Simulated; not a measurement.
Cu Kα1 powder pattern (kinematic, no thermal factors).
```
2θ (°)  relative intensity
 20.13                   9
 23.28                 100
 33.16                  91
 39.10                  14
 40.91                  35
 47.60                  10
 52.18                   1
 53.64                  48
 59.24                  33
 63.24                   4
 69.60                  14
 73.30                   2
 74.51                  21
 79.30                  14
 82.84                   1
 84.02                  13
 88.69                   3
```

The pattern is computed from a structure relaxed with DFT PBE, scalar-relativistic, plane waves, PAW, and for the lanthanide a 4f-in-core norm-conserving potential. No spin polarisation. Its elements are Nb, O, Tb.

**Question.** Give the structure.

**Answer.** TbNbO4.
Space group F-43m (No. 216). a = 7.635 Å, b = 7.635 Å, c = 7.635 Å, α = 90.00°, β = 90.00°, γ = 90.00°
| atom | site | symmetry | x | y | z |
| --- | --- | --- | --- | --- | --- |
| Tb | 4c | -43m | 0.2500 | 0.2500 | 0.2500 |
| Nb | 4d | -43m | 0.2500 | 0.2500 | 0.7500 |
| O | 16e | .3m | 0.3876 | 0.1124 | 0.6124 |

A pattern alone doesn't exclude other cells with like lines; this is the one computed.

Another cell of TbNbO4 relaxed alike, in Cmmm, lies 1.30 eV/atom lower, so this cell isn't the stable form at this level.

The cell was found from a structure generator's guess, not taken from experiment.

The lanthanide is trivalent by construction, without f bands, f moments or other valences.

Wall time of the runs with 6 atoms in the input, where recorded: PBE single point, 67 s; PBE cell relaxation (2 runs), 92 s to 3 min each. They ran on one thread of Intel Xeon at 2.5 GHz (Skylake/Cascade Lake). Launch command: `dft run input.yaml --threads 1 --pin off --max-ram 2560MiB --backend cpu --events-out ev --progress --plain --runs-dir out`. This isn't a like-for-like benchmark. The hosts were shared, and the program was a development build.
